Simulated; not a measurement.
An ordered 4-atom cell of MgZnO2 on the zincblende lattice (R3m) at its r2SCAN geometry, run at 2 levels of theory. Values at 0 K without nuclear motion; spin polarisation is off, and the phase may be a hypothetical one.

The r2SCAN input:
```yaml
crystal:
  lattice:
    - [1.6137582993, 0.9317037885, 5.2363836475]
    - [-1.6137582993, 0.9317037885, 5.2363836475]
    - [0.0, -1.863407577, 5.2363836475]
  atoms:
    - { symbol: Mg, position: [1.0012442518, 0.0012442518, 0.0012442518] }
    - { symbol: Zn, position: [0.4992156378, 0.4992156378, 0.4992156378] }
    - { symbol: O, position: [0.3738383407, 0.3738383407, 0.3738383407] }
    - { symbol: O, position: [0.8757017696, 0.8757017696, 0.8757017696] }
kpoints:
  mp_grid: { grid: [10, 10, 10] }
  band_path:
    path:
      - [0.0, 0.0, 0.0]
      - [-0.5, -0.5, -0.5]
      - [-0.5, -0.1877724535, -0.8122275465]
      - [-0.1877724535, 0.1877724535, -0.5]
      - [0.0, 0.0, -0.5]
      - [0.0, 0.3438862268, -0.3438862268]
      - [-0.3438862268, 0.0, -0.6561137732]
      - [-0.5, 0.0, -0.5]
    npoints: 1
hamiltonian:
  xc: r2scan
scf:
  occupations: { method: fixed }
  n_extra_bands: 5
output:
  forces: true
  stress: true
  eigenvalues: true
```

Main results, then, where recorded, the levels near the gap in eV from the Fermi energy (columns number the bands from 0), one row a point of the path (Γ, T, H₂, H₀, L, S₀, S₂, F):
```
Crystal: 4 atoms, lattice volume = 47.239 Å³
Symmetry: 6 space group operations
Space group: R3m (ITA 160)
```
```
Basis set: ecut = 500 eV, 1207 PW (Γ), FFT grids on a1−a3, a2−a3, a3
Bands: 22, of which v1, the nominal top of the filled ones, is band 17 counted from 1 (16 counted from 0)
k-points: 116 of 1000 (time reversal used)
Free energy (F): -6392.979620 eV
Fermi energy:    6.015109 eV
--- Forces (eV/Å), atoms counted from 1 ---
  atom   1  Mg      0.00000      0.00000      0.00033
  atom   2  Zn      0.00000      0.00000      0.00001
  atom   3  O       0.00000      0.00000    -0.00017
  atom   4  O       0.00000      0.00000    -0.00020
--- Stress (GPa, compression-positive) ---
        0.004658       0.000000       0.000000
        0.000000       0.004658       0.000000
        0.000000       0.000000       0.006101
  P = ⅓ Tr σ = 0.0051 GPa (0.051 kbar)
```
```tsv
band_13	band_14	band_15	band_16	band_17	band_18	band_19
-1.335	-0.272	0.000	0.000	2.216	7.744	9.182
-1.324	-1.324	-0.040	-0.040	4.254	5.451	12.275
-2.574	-1.915	-1.488	-1.311	7.863	7.955	9.188
-2.574	-1.915	-1.488	-1.311	7.863	7.955	9.188
-2.263	-1.792	-1.583	-1.025	7.185	7.373	9.582
-2.652	-1.920	-1.488	-1.341	7.837	8.127	9.157
-2.652	-1.920	-1.488	-1.341	7.837	8.127	9.157
-2.025	-1.925	-0.845	-0.786	5.997	7.269	8.938
```

r2SCAN gives a direct gap of 2.22 eV at Γ.

Q: In the first input these blocks are replaced (the band path and keys that only write files left aside):
```yaml
kpoints:
  mp_grid: { grid: [6, 6, 6] }
hamiltonian:
  xc: hse06
```
What comes out?

A:
```
Basis set: ecut = 420 eV, 923 PW (Γ), FFT grids on a1−a3, a2−a3, a3
Bands: 22, of which v1, the nominal top of the filled ones, is band 17 counted from 1 (16 counted from 0)
k-points: 32 of 216 (time reversal used)
Exchange kernel: α = 0.2500, screened, ω = 0.2079 Å⁻¹, Wigner–Seitz truncation, v(0) = 1044.8076 eV·Å³, q-mesh 6×6×6
hybrid outer 1: dexx = +1.615e-2 eV, tail = 8.23e-5 eV
hybrid outer 2: dexx = +1.037e-6 eV, tail = 2.53e-8 eV, Δε = 4.73e-3 eV, ΔF = 3.61e-3 eV/Å
Free energy (F): -6380.810004 eV
Fermi energy:    5.114523 eV
--- Forces (eV/Å), atoms counted from 1 ---
  atom   1  Mg      0.00000      0.00000    -0.03639
  atom   2  Zn      0.00000      0.00000      0.02838
  atom   3  O       0.00000      0.00000    -0.03519
  atom   4  O       0.00000      0.00000      0.04342
--- Stress (GPa, compression-positive) ---
        0.786558       0.000000       0.000000
        0.000000       0.786558       0.000000
        0.000000       0.000000       0.889080
  P = ⅓ Tr σ = 0.8207 GPa (8.207 kbar)
```
```tsv
band_13	band_14	band_15	band_16	band_17	band_18	band_19
-1.288	-0.274	0.000	0.000	3.405	8.937	10.516
-1.269	-1.269	-0.048	-0.048	5.551	6.602	13.520
-2.702	-2.094	-1.516	-1.334	9.059	9.184	10.653
-2.702	-2.094	-1.516	-1.334	9.059	9.184	10.653
-2.316	-1.754	-1.695	-1.079	8.424	8.621	10.970
-2.837	-2.074	-1.533	-1.360	9.025	9.369	10.613
-2.837	-2.074	-1.533	-1.360	9.025	9.369	10.613
-2.014	-1.938	-0.845	-0.802	7.124	8.567	10.297
```
With HSE06 the gap is 3.41 eV and direct, at Γ. The mean pressure at these positions is +0.8 GPa, compression counted positive. The stress of a hybrid is loosely converged here.

Small level splittings and stresses of the hybrids carry the error of their coarser meshes.

Totals of different functionals can't be compared.

Timing: 5 timed runs behind this (inputs of 4 atoms) needed 7.8 s to 1.9 min of wall time each (median 35 s), on 2 threads of Arm Neoverse V2. For example: r2SCAN single point, 19 s; r2SCAN relaxation, 35 s; HSE06 single point, 1.9 min. Launch command: `dft run input.yaml --threads 2 --pin off --max-ram 2211MiB --backend cpu --events-out ev --progress --plain --runs-dir out`. This isn't a like-for-like benchmark. The hosts were shared, and the program was a development build.
